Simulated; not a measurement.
Theory: DFT PBE, scalar-relativistic, plane waves, PAW. Settings: cutoff 420 eV, Γ-centred meshes spaced at most about 0.3 Å⁻¹, and about 0.25 Å⁻¹ or finer for metals (2π included), Gaussian smearing. No spin polarisation.

These are static total energies at zero pressure.

Two forms of Ta2W were relaxed alike.

A.

```
Ta W
1.0
    -1.62928    1.62928    4.93366
     1.62928   -1.62928    4.93366
     1.62928    1.62928   -4.93366
Ta W
2 1
Direct
  0.66089 0.66089 0.00000
  0.33911 0.33911 0.00000
  0.00000 0.00000 0.00000
```

B.

```
Ta W
1.0
     0.00000    2.33773    6.88711
     1.62505    0.00000    6.88711
     1.62505    2.33773    0.00000
Ta W
2 1
Direct
  0.16337 0.16337 0.83662
  0.83662 0.83662 0.16337
  0.50000 0.50000 0.50000
```

**Question.** Which would you expect to be lower, and how large is the difference?

**Answer.** A is lower, by 38 meV/atom. A has the MoSi2 (C11b) type, space group I4/mmm (No. 139), 17.5 Å³/atom and no gap on its mesh; B has Ta and W ordered on bcc sites, space group Fmmm (No. 69), 17.4 Å³/atom and no gap. Counting all near atoms (those within 1.25 times the shortest distance at each site; a plus sign parts nearer from farther groups), A has Ta 14, W 8+6 and B has Ta 8+6, W 8+6. Origin: A, invented; B, invented, then shaken at random and relaxed again. Checks on A: no imaginary mode at Γ (other wave vectors untested).

Spin–orbit coupling, which can matter for Ta and W, is left out. Cells relaxed within their symmetry can be saddle points.
